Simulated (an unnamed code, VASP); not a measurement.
**One calculation of Mn, two programs**

```
Mn
1.0
     2.37499    0.00000    0.00000
     0.00000    2.37499    0.00000
     0.00000    0.00000    2.37499
Mn
1
Direct
  0.00000 0.00000 0.00000
```

Alike in both runs: task single point; functional BLYP; k mesh 15 × 15 × 15; occupations fermi-dirac, width 0.1 eV; no spin polarisation.

```csv
,VASP,unnamed code
version,VASP 6.6.1,unnamed code
potentials or method,"VASP PAW PBE potentials, release 64 (Mn_pv)","plane waves (420 eV) with PAW, scalar-relativistic"
plane-wave cutoff (eV),520,420
valence electrons in the cell,13,15
```

|  | VASP | unnamed code | unnamed code less VASP |
| --- | --- | --- | --- |
| pressure (GPa) | -12.1 | -12.2 | -0.14 |

The two sets of potentials don't hold the same shells in valence.

Caveats: the PAW data sets were made with another functional, which shifts forces and pressure a little (VASP); the run has no spin polarisation. Spin polarisation is off, so any magnetic state and its effect on volume and gap are missing.

Cost of the runs:

|  | VASP | unnamed code |
| --- | --- | --- |
| wall time | not given | 0.8 s |
| run on | 1 core | 2 threads |
| processor | Intel Xeon Platinum 8559C (Emerald Rapids) | Intel Xeon Platinum 8259CL (Skylake/Cascade Lake) |
| launch command | `mpirun -np 1 vasp_std > vasp.out` | not recorded |

Each run was timed once on a shared host, so it is rough. A run may also have computed things that aren't shown. The unnamed code was a development build.
